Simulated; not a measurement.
PbSe₂ (2H monolayer) was relaxed with 5 functionals, cell and atoms free, the symmetry of the start kept (meshes: PBE 12×12×1, r2SCAN 12×12×1, PBEsol 12×12×1, LDA 12×12×1, HSE06 6×6×1). Computed, not measured; no magnetism was allowed, and whether the structure is a known phase isn't checked.

The LDA result:
```
CELL_PARAMETERS angstrom
3.77593 0.00000 0.00000
-1.88796 3.27005 0.00000
0.00000 0.00000 30.80603
ATOMIC_POSITIONS crystal
Pb 0.33333 0.66667 0.29215
Se 0.66667 0.33333 0.35066
Se 0.66667 0.33333 0.23364
```
Periodic in the plane only; c spans the vacuum.

The sheet's in-plane cell has a = 3.776 Å, b = 3.776 Å (γ = 120.0°), and its outermost atoms lie 3.60 Å apart along the normal. Pb has 6 Se at 2.83 Å; Se has 3 Pb at 2.83 Å.

Task: What lattice does r2SCAN give?

Result: a = 3.879 Å; the area differs by +5.5 % from LDA's. Around Pb lie 6 Se at 2.87 Å; around Se lie 3 Pb at 2.87 Å.

Task: How does the cell change with PBEsol?

Result: a = 3.817 Å; the area differs by +2.2 % from LDA's. Around Pb lie 6 Se at 2.85 Å; around Se lie 3 Pb at 2.85 Å.

Task: Held at the r2SCAN cell, what mean stress do LDA and PBE find, and does its sign point to their own minimum?

Result: Yes. LDA -1.93 N/m, and its relaxed area is -5.2 % from r2SCAN's; PBE +0.76 N/m, and its relaxed area is +1.1 % from r2SCAN's. Compression counts positive, so a positive stress asks for a larger cell.

The cell is metallic with PBE, r2SCAN, PBEsol, LDA, HSE06, and these meshes limit the relaxed cells of a metal.

Timing: 7 timed runs behind this (inputs of 3 atoms) took 5 s to 2.6 min of wall time each (median 7.7 s), on 2 threads of AMD EPYC 7R13 (Zen 3), plus one NVIDIA H100 GPU for 5 of the runs. Of these: LDA relaxation, 5 s on one NVIDIA H100 GPU, with 2 threads; HSE06 relaxation, 2.6 min on one NVIDIA H100 GPU, with 2 threads. This isn't a like-for-like benchmark. The hosts were shared, so the times are rough. The program was a development build.
